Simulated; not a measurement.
# Cu started in the widest void in zincblende CuCl, 65 atoms, charge +1

A calculation with the program (PAW, plane waves); the settings stand in the input.

Input:

```yaml
crystal:
  lattice:
    - [10.579374, 0.000000, 0.000000]
    - [0.000000, 10.579374, 0.000000]
    - [0.000000, 0.000000, 10.579374]
  atoms:
    - { symbol: Cu, position: [0.995887, 0.001034, 0.069957] }
    - { symbol: Cu, position: [0.998326, 0.002654, 0.427952] }
    - { symbol: Cu, position: [0.010545, 0.489392, 0.015834] }
    - { symbol: Cu, position: [0.989876, 0.513336, 0.506116] }
    - { symbol: Cu, position: [0.497712, 0.997587, 0.003231] }
    - { symbol: Cu, position: [0.496062, 0.001872, 0.497032] }
    - { symbol: Cu, position: [0.489940, 0.497480, 0.959108] }
    - { symbol: Cu, position: [0.491057, 0.498184, 0.542024] }
    - { symbol: Cu, position: [0.311031, 0.318061, 0.931716] }
    - { symbol: Cu, position: [0.175707, 0.185465, 0.430167] }
    - { symbol: Cu, position: [0.175100, 0.820746, 0.064903] }
    - { symbol: Cu, position: [0.317375, 0.680482, 0.569520] }
    - { symbol: Cu, position: [0.814404, 0.180723, 0.069231] }
    - { symbol: Cu, position: [0.671990, 0.322522, 0.577989] }
    - { symbol: Cu, position: [0.672684, 0.670529, 0.925122] }
    - { symbol: Cu, position: [0.817101, 0.824209, 0.426070] }
    - { symbol: Cu, position: [0.178561, 0.001524, 0.250445] }
    - { symbol: Cu, position: [0.244569, 0.998179, 0.752421] }
    - { symbol: Cu, position: [0.244434, 0.498446, 0.252509] }
    - { symbol: Cu, position: [0.356702, 0.499183, 0.750218] }
    - { symbol: Cu, position: [0.816768, 0.001992, 0.249555] }
    - { symbol: Cu, position: [0.745224, 0.998968, 0.751903] }
    - { symbol: Cu, position: [0.744576, 0.499193, 0.251225] }
    - { symbol: Cu, position: [0.832345, 0.564514, 0.690596] }
    - { symbol: Cu, position: [0.996172, 0.183222, 0.250841] }
    - { symbol: Cu, position: [0.009188, 0.236731, 0.759714] }
    - { symbol: Cu, position: [0.998103, 0.824685, 0.248671] }
    - { symbol: Cu, position: [0.992255, 0.746099, 0.737893] }
    - { symbol: Cu, position: [0.497357, 0.247451, 0.251996] }
    - { symbol: Cu, position: [0.490130, 0.291013, 0.752944] }
    - { symbol: Cu, position: [0.496525, 0.753419, 0.247985] }
    - { symbol: Cu, position: [0.491256, 0.708296, 0.751591] }
    - { symbol: Cu, position: [0.608248, 0.498903, 0.750681] }
    - { symbol: Cl, position: [0.143431, 0.149032, 0.102075] }
    - { symbol: Cl, position: [0.112588, 0.109522, 0.619801] }
    - { symbol: Cl, position: [0.114150, 0.630186, 0.139850] }
    - { symbol: Cl, position: [0.127486, 0.615077, 0.634626] }
    - { symbol: Cl, position: [0.622054, 0.115688, 0.134069] }
    - { symbol: Cl, position: [0.610642, 0.125168, 0.635183] }
    - { symbol: Cl, position: [0.610578, 0.614298, 0.123412] }
    - { symbol: Cl, position: [0.645342, 0.648375, 0.601669] }
    - { symbol: Cl, position: [0.378308, 0.381378, 0.125564] }
    - { symbol: Cl, position: [0.345823, 0.349459, 0.603611] }
    - { symbol: Cl, position: [0.367001, 0.883487, 0.133244] }
    - { symbol: Cl, position: [0.381442, 0.873326, 0.634290] }
    - { symbol: Cl, position: [0.877712, 0.371175, 0.137185] }
    - { symbol: Cl, position: [0.877078, 0.366976, 0.627686] }
    - { symbol: Cl, position: [0.846682, 0.853205, 0.102996] }
    - { symbol: Cl, position: [0.875875, 0.883849, 0.622087] }
    - { symbol: Cl, position: [0.366436, 0.115104, 0.364924] }
    - { symbol: Cl, position: [0.378557, 0.124278, 0.868536] }
    - { symbol: Cl, position: [0.381609, 0.615533, 0.376537] }
    - { symbol: Cl, position: [0.346185, 0.646196, 0.899716] }
    - { symbol: Cl, position: [0.847012, 0.147960, 0.398305] }
    - { symbol: Cl, position: [0.878104, 0.113209, 0.878048] }
    - { symbol: Cl, position: [0.875688, 0.627501, 0.365776] }
    - { symbol: Cl, position: [0.880297, 0.624446, 0.886726] }
    - { symbol: Cl, position: [0.108259, 0.376518, 0.367925] }
    - { symbol: Cl, position: [0.120619, 0.382633, 0.867609] }
    - { symbol: Cl, position: [0.144978, 0.852225, 0.398637] }
    - { symbol: Cl, position: [0.108959, 0.882075, 0.873224] }
    - { symbol: Cl, position: [0.612141, 0.381895, 0.380473] }
    - { symbol: Cl, position: [0.638947, 0.352038, 0.898616] }
    - { symbol: Cl, position: [0.621084, 0.883592, 0.366084] }
    - { symbol: Cl, position: [0.612017, 0.868849, 0.867160] }
  symmetry: { detect: false }
kpoints:
  mp_grid: { grid: [1, 1, 1], shift: [0.25, 0.25, 0.25] }
hamiltonian:
  xc: pbesol
total_charge: 1
scf:
  occupations: { method: fermi_dirac, width: 0.01 }
neb:
  images: 5
  f_tol: 0.06
  max_iterations: 90
  relax_end_points: true
  final_atoms:
    - { symbol: Cu, position: [0.995887, 0.001034, 0.069957] }
    - { symbol: Cu, position: [0.998326, 0.002654, 0.427952] }
    - { symbol: Cu, position: [0.010545, 0.489392, 0.015834] }
    - { symbol: Cu, position: [0.989876, 0.513336, 0.506116] }
    - { symbol: Cu, position: [0.497712, 0.997587, 0.003231] }
    - { symbol: Cu, position: [0.496062, 0.001872, 0.497032] }
    - { symbol: Cu, position: [0.489940, 0.497480, 0.959108] }
    - { symbol: Cu, position: [0.491057, 0.498184, 0.542024] }
    - { symbol: Cu, position: [0.311031, 0.318061, 0.931716] }
    - { symbol: Cu, position: [0.175707, 0.185465, 0.430167] }
    - { symbol: Cu, position: [0.175100, 0.820746, 0.064903] }
    - { symbol: Cu, position: [0.317375, 0.680482, 0.569520] }
    - { symbol: Cu, position: [0.814404, 0.180723, 0.069231] }
    - { symbol: Cu, position: [0.671990, 0.322522, 0.577989] }
    - { symbol: Cu, position: [0.672684, 0.670529, 0.925122] }
    - { symbol: Cu, position: [0.817101, 0.824209, 0.426070] }
    - { symbol: Cu, position: [0.178561, 0.001524, 0.250445] }
    - { symbol: Cu, position: [0.244569, 0.998179, 0.752421] }
    - { symbol: Cu, position: [0.244434, 0.498446, 0.252509] }
    - { symbol: Cu, position: [0.356702, 0.499183, 0.750218] }
    - { symbol: Cu, position: [0.816768, 0.001992, 0.249555] }
    - { symbol: Cu, position: [0.745224, 0.998968, 0.751903] }
    - { symbol: Cu, position: [0.744576, 0.499193, 0.251225] }
    - { symbol: Cu, position: [0.832345, 0.564514, 0.690596] }
    - { symbol: Cu, position: [0.996172, 0.183222, 0.250841] }
    - { symbol: Cu, position: [0.009188, 0.236731, 0.759714] }
    - { symbol: Cu, position: [0.998103, 0.824685, 0.248671] }
    - { symbol: Cu, position: [0.992255, 0.746099, 0.737893] }
    - { symbol: Cu, position: [0.497357, 0.247451, 0.251996] }
    - { symbol: Cu, position: [0.490130, 0.291013, 0.752944] }
    - { symbol: Cu, position: [0.496525, 0.753419, 0.247985] }
    - { symbol: Cu, position: [0.491256, 0.708296, 0.751591] }
    - { symbol: Cu, position: [0.483248, 0.623903, 0.625681] }
    - { symbol: Cl, position: [0.143431, 0.149032, 0.102075] }
    - { symbol: Cl, position: [0.112588, 0.109522, 0.619801] }
    - { symbol: Cl, position: [0.114150, 0.630186, 0.139850] }
    - { symbol: Cl, position: [0.127486, 0.615077, 0.634626] }
    - { symbol: Cl, position: [0.622054, 0.115688, 0.134069] }
    - { symbol: Cl, position: [0.610642, 0.125168, 0.635183] }
    - { symbol: Cl, position: [0.610578, 0.614298, 0.123412] }
    - { symbol: Cl, position: [0.645342, 0.648375, 0.601669] }
    - { symbol: Cl, position: [0.378308, 0.381378, 0.125564] }
    - { symbol: Cl, position: [0.345823, 0.349459, 0.603611] }
    - { symbol: Cl, position: [0.367001, 0.883487, 0.133244] }
    - { symbol: Cl, position: [0.381442, 0.873326, 0.634290] }
    - { symbol: Cl, position: [0.877712, 0.371175, 0.137185] }
    - { symbol: Cl, position: [0.877078, 0.366976, 0.627686] }
    - { symbol: Cl, position: [0.846682, 0.853205, 0.102996] }
    - { symbol: Cl, position: [0.875875, 0.883849, 0.622087] }
    - { symbol: Cl, position: [0.366436, 0.115104, 0.364924] }
    - { symbol: Cl, position: [0.378557, 0.124278, 0.868536] }
    - { symbol: Cl, position: [0.381609, 0.615533, 0.376537] }
    - { symbol: Cl, position: [0.346185, 0.646196, 0.899716] }
    - { symbol: Cl, position: [0.847012, 0.147960, 0.398305] }
    - { symbol: Cl, position: [0.878104, 0.113209, 0.878048] }
    - { symbol: Cl, position: [0.875688, 0.627501, 0.365776] }
    - { symbol: Cl, position: [0.880297, 0.624446, 0.886726] }
    - { symbol: Cl, position: [0.108259, 0.376518, 0.367925] }
    - { symbol: Cl, position: [0.120619, 0.382633, 0.867609] }
    - { symbol: Cl, position: [0.144978, 0.852225, 0.398637] }
    - { symbol: Cl, position: [0.108959, 0.882075, 0.873224] }
    - { symbol: Cl, position: [0.612141, 0.381895, 0.380473] }
    - { symbol: Cl, position: [0.638947, 0.352038, 0.898616] }
    - { symbol: Cl, position: [0.621084, 0.883592, 0.366084] }
    - { symbol: Cl, position: [0.612017, 0.868849, 0.867160] }
```

Started with:

```sh
dft run in.yaml --threads 8 --pin off --max-ram 118750MiB --runs-dir r --events-out ev --progress --plain --backend cuda --devices 0, --max-vram 170GiB
```

The output:

```
4    -0.00138379    -0.00102232
  atom  36  Cl    -0.00036197    -0.00044442    -0.00174403
  atom  37  Cl    -0.00067468    -0.00062182    -0.00082026
  atom  38  Cl    -0.00061803     0.00105483     0.00003217
  atom  39  Cl     0.00039116    -0.00024820     0.00013632
  atom  40  Cl    -0.00231005     0.00021760    -0.00110161
  atom  41  Cl     0.00034776    -0.00070938     0.00056637
  atom  42  Cl     0.00051056     0.00070752    -0.00067692
  atom  43  Cl     0.00066309     0.00036288     0.00081177
  atom  44  Cl    -0.00051304     0.00112484     0.00009725
  atom  45  Cl     0.00029003     0.00001798     0.00056673
  atom  46  Cl    -0.00068902    -0.00168448     0.00098080
  atom  47  Cl    -0.00119721     0.00093520     0.00039901
  atom  48  Cl     0.00099282    -0.00042780    -0.00050712
  atom  49  Cl    -0.00027703     0.00059279    -0.00210108
  atom  50  Cl    -0.00093484    -0.00056002    -0.00072960
  atom  51  Cl    -0.00088861    -0.00002552    -0.00044652
  atom  52  Cl    -0.00101997     0.00005138    -0.00081580
  atom  53  Cl     0.00114416     0.00024168     0.00010408
  atom  54  Cl     0.00069135     0.00054021     0.00025506
  atom  55  Cl    -0.00052409    -0.00108454     0.00107110
  atom  56  Cl    -0.00140810     0.00036161    -0.00179458
  atom  57  Cl    -0.00019858    -0.00085858    -0.00062429
  atom  58  Cl     0.00056968    -0.00095076    -0.00134034
  atom  59  Cl     0.00014403    -0.00043463    -0.00077768
  atom  60  Cl    -0.00007332     0.00098355    -0.00078468
  atom  61  Cl    -0.00027400    -0.00045000     0.00057569
  atom  62  Cl     0.00014877    -0.00020878     0.00005921
  atom  63  Cl    -0.00032251     0.00028379     0.00015922
  atom  64  Cl    -0.00098994    -0.00026554     0.00079268
  atom  65  Cl    -0.00219814    -0.00109323    -0.00020515
  max |Σ_I F_I| component: 8.45e-5 eV/Å
End of that report.
Error: Image 6 of the NEB, an end point, was to be relaxed (`neb.relax_end_points`), and it is not shown to lie in another minimum than the other end point. Relax both end points, each by itself: where they come to one geometry there is no path between them; else run the band between what they come to
```

The calculation stopped without meeting its thresholds.

The PBEsol path search behind this (65 atoms in its input) lasted 19 s of wall time on one NVIDIA GB200 GPU, with 8 threads of Arm Neoverse V2. The host was shared with other jobs. The program was a development build.
